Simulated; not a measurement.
**Impurities on the N site of wurtzite AlN**

Calculated with an electronic-structure code (density functional theory, PAW, plane waves); no spin–orbit coupling unless a column names it. One impurity in a supercell of 96 atoms, the single k point (¼, ¼, ¼) without its symmetry partners; each charge state relaxed with PBEsol, HSE06 on those atoms; monopole and alignment terms included (assumed dielectric constant 8.5). Levels count from the host's valence top; its HSE06 gap is 5.54 eV. The valence top and gap of the host come from its small cell on a dense mesh, with the band extrema sought between the mesh points, lined up by the mean potential. Formation energies are for the neutral cell against the elements.

```csv
impurity,charges by HSE06,PBEsol levels (eV),HSE06 levels (eV),"HSE06 formation energy, q = 0 (eV)"
Cl,"+2, +1, 0",(+2/+1) 3.71*; (+1/0) 4.26*,?,?
F,"+2, +1, 0, −1",(+2/0) 2.67; (0/−1) 4.41*,(+2/0) 3.62; (0/−1) 5.36,1.94
Ge,"+1, 0, −1",(+1/0) 1.55; (0/−1) 2.27,(+1/0) 2.32; (0/−1) 3.08,8.79
O,"+1, 0, −1",(+1/−1) 4.25,(+1/−1) 5.30,0.67
```

The PBEsol gap is 4.09 eV. * one of the states holds its charge in a band of the host.

Question: Estimate what HSE06 gives for Cl.

Answer: In the rows shown HSE06 puts a level 0.91 eV above PBEsol on average (from 0.76 to 1.05). The runs gave: levels (+2/+1) 4.63; (+1/0) 5.37 eV; formation energy 7.93 eV.

Question: Marked levels aside, and among the charges listed, which impurities put an HSE06 level deep in the gap, over 0.25 eV from both edges?

Answer: Cl (+2/+1) at 4.63 eV, F (+2/0) at 3.62 eV, Ge (+1/0) at 2.32 eV, Ge (0/−1) at 3.08 eV. A missing neighbouring charge can remove a level.

Question: Which neutral impurity costs least, and which most, against the elements?

Answer: O least (0.67 eV), Ge most (8.79 eV). Growth conditions shift each value by chemical potentials that competing compounds bound.

Levels near an edge or beyond it may be shallow or unbound states, which a cell of this size at one k point can't place; PBEsol levels can also lie there because its gap is too small. HSE06 on PBEsol atoms lacks the distortion that can trap a hole or an electron here. States run without spin whose shell looked open are left out.

The formation energies follow how well each atom replaces nitride. O and F are compact and bind strongly to Al, whereas Cl, with the same valence count as F, costs 7.93 eV against 1.94 eV, reflecting its larger size and weaker bonds to Al. Ge is costliest because it is both oversized and too weakly electronegative for an anion site. One electron short of N, it is nominally an acceptor, but its 4p states lie well above the N 2p valence band. Both its levels therefore fall near mid-gap, making it a trap for either carrier rather than a source of holes.

F is nominally a double donor, yet its +1 state is skipped at the (+2/0) level, so pairing two electrons pays, probably through lattice relaxation that outweighs their repulsion. O is known for similar DX-like behaviour in AlN, but its level lies too close to the conduction band to confirm that here. Ge on the Al site, where it is a donor, was not compared, so site preference remains open.

Time and hardware: 51 of the runs behind this took 0.7 s to 13 min of wall time each (median 16 s), on 2 to 8 threads of AMD EPYC 7R13 or Arm Neoverse V2 (where recorded), plus one NVIDIA GB200 or GB300 or H100 GPU for 41 of the runs. Of these: PBEsol single point (6 runs), 0.7 to 31 s each on 7 to 8 threads, plus one NVIDIA GB300 GPU for 3 of the runs; PBEsol relaxation (11 runs, 96 atoms), 5.2 s to 2.7 min each on 4 to 8 threads, plus one NVIDIA GB200 or GB300 or H100 GPU for 10 of the runs; HSE06 single point (20 runs), 2.8 s to 13 min each on 2 to 8 threads, plus one NVIDIA GB200 or GB300 or H100 GPU for 16 of the runs. The times give a sense of scale, and aren't a controlled comparison. Some machines were shared, and the program was a development build.
